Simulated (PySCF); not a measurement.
F3C2H, in a box:

```
CELL_PARAMETERS angstrom
11.00000 0.00000 0.00000
0.00000 12.00000 0.00000
0.00000 0.00000 12.00000
ATOMIC_POSITIONS crystal
F 0.42066 0.44277 0.61179
C 0.46909 0.52254 0.54860
C 0.53236 0.49730 0.45858
F 0.55373 0.39623 0.42286
F 0.58170 0.57299 0.39387
H 0.45351 0.60727 0.57525
```

Base run:

```yaml
Program: PySCF 2.14.0
Functional: PBE50
Potentials_or_basis: def2-svp (all-electron)
k_mesh: 1 × 1 × 1
Occupations: fixed
Spin: no spin polarisation
```

Its results: gap between the frontier levels 10.75 eV.

Task: After a change of settings the same cell gave: gap between the frontier levels 8.57 eV. Which change was it?
A. functional from PBE50 to SCAN0
B. functional from PBE50 to B97-D; dispersion from none to D3(OP)
C. functional from PBE50 to PBE0; dispersion from none to D3(BJ)

Result: A.

Caveats: this is a molecule in a periodic box at the Γ point, so its band gap is the HOMO-LUMO gap; the basis of atomic orbitals isn't converged, which shifts pressures, moduli and gaps.

Not every run made on this cell is shown here.

Cost: 4 timed runs behind this (inputs of 6 atoms) took 21 to 24 s of wall time each, on 2 threads of Intel Xeon at 2.5 GHz (Skylake/Cascade Lake). The hosts were shared, so the times are rough.
